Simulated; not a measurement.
Theory: DFT PBE, scalar-relativistic, plane waves, PAW. All cells share a 420 eV cutoff and Γ-centred k meshes spaced at most about 0.3 Å⁻¹ (about 0.25 or finer for metals, 2π included). No spin polarisation.

Energies over the elements count from the elements' standard structures at the same level, with no fitted energy shifts. The references include grey tin.

Temperature and zero-point effects are left out. Only the structures computed here compete, so a lower one can exist. Spin–orbit coupling, which can matter for Au, is left out.

A search for BaSn4Au gave 4 distinct relaxed structures. Coordination counts all near atoms (those within 1.25 times the shortest distance at each site; a plus sign parts nearer from farther groups). Cells relaxed within their symmetry can be saddle points.

Task: Which structure of BaSn4Au came out lowest?

Result: The one with space group P6/mmm (No. 191), reached from: TaVB4 type (P6/mmm). It has a = 5.320 Å, c = 7.112 Å, 29.1 Å³/atom, no gap on the mesh. Ba has 2 Au at 3.56 Å and 12 Sn at 3.73 Å; around Sn lie 1 Sn at 2.90 Å, 3 Sn at 3.07 Å, 3 Au at 3.40 Å and 3 Ba at 3.73 Å; around Au lie 12 Sn at 3.40 Å and 2 Ba at 3.56 Å. Its energy over the elements is −0.28 eV/atom. A negative formation energy is needed for stability but isn't enough: competing phases decide. An observed structure of this formula, if there is one, may be missing.

Space group P6/mmm (No. 191). a = 5.320 Å, b = 5.320 Å, c = 7.112 Å, α = 90.00°, β = 90.00°, γ = 120.00°
| atom | site | symmetry | x | y | z |
| --- | --- | --- | --- | --- | --- |
| Ba | 1a | 6/mmm | 0.0000 | 0.0000 | 0.0000 |
| Sn | 4h | 3m. | 0.3333 | 0.6667 | 0.7036 |
| Au | 1b | 6/mmm | 0.0000 | 0.0000 | 0.5000 |

Task: How much higher is the P4/mmm structure with 32.0 Å³/atom and coordination Ba 8+4, Sn 2+4+1, Au 8 (reached from: random cell)?

Result: 23 meV/atom. It has no gap on its mesh.

Task: How much higher is the F-43m structure with 29.8 Å³/atom and coordination Ba 16, Sn 6+6, Au 16 (reached from: TmInCu4 type (F-43m))?

Result: 135 meV/atom. It has no gap on its mesh.

Some types were kept out of the candidates beforehand, so the set may lack a known form.
